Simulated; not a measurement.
## Mo2N at a changed volume — electric field gradients

The cell is an entry of the Crystallography Open Database (COD), relaxed with PBE at fixed cell and then changed (volume scaled by 1.06, ions relaxed).

```xyz
6
Lattice="-2.1412 2.1412 4.0785 2.1412 -2.1412 4.0785 2.1412 2.1412 -4.0785" Properties=species:S:1:pos:R:3 pbc="T T T"
Mo    0.0000    0.0000    2.1104
Mo    2.1412    0.0000    0.0712
Mo    2.1412    0.0000    4.0073
Mo    0.0000    0.0000    6.0465
N     0.0000    0.0000    0.0000
N     0.0000    2.1412    2.0392
```

Sites (sets of like atoms) are named by element and the number of their first atom in this list.

All values are calculated (DFT, PBE, plane waves and PAW, scalar-relativistic, 420 eV cutoff, Γ-centred 16×16×16 k-points, Fermi–Dirac smearing 0.05 eV), not measured.

V_zz is the principal component of the electric field gradient with the largest magnitude, η = (V_xx − V_yy)/V_zz and C_Q = eQV_zz/h. Directions are in the Cartesian axes of the cell vectors above, for the atom listed; none is given where the gradient is under 0.02 or η is above 0.95.

```tsv
site	first atom	first shell	V_zz (10²¹ V/m²)	η	direction of V_zz (x, y, z)
Mo	1	3 N at 2.11–2.14 Å	-4.62	0.15	1.00 0.00 0.00
N	5	6 Mo at 2.11–2.14 Å	1.05	0.00	0.00 0.00 1.00
```

An axis of threefold or higher order runs through N, so V_zz lies along it and η is zero. At Mo V_zz stands upright on the plane through its three neighbours (within 1°).

The run finds no gap above 0.1 eV (a metal, or nearly one), so the gradients can move by 10 % or more with the k-mesh. Without spin–orbit coupling (the program notes it for Mo) the gradients can shift by some per cent, and by up to a factor of two, as the program warns. At this changed cell the PBE pressure is -8 GPa.

Cost: the run behind this (6 atoms in its input) needed 1.9 min on one thread of Intel Xeon 6975P-C (Granite Rapids), with a peak memory of 1.2 GiB. Launch command: `dft run input.yaml --threads 1 --pin off --max-ram 3072MiB --backend cpu --events-out ev --progress --plain --runs-dir out`. The host was shared, and the program was a development build.
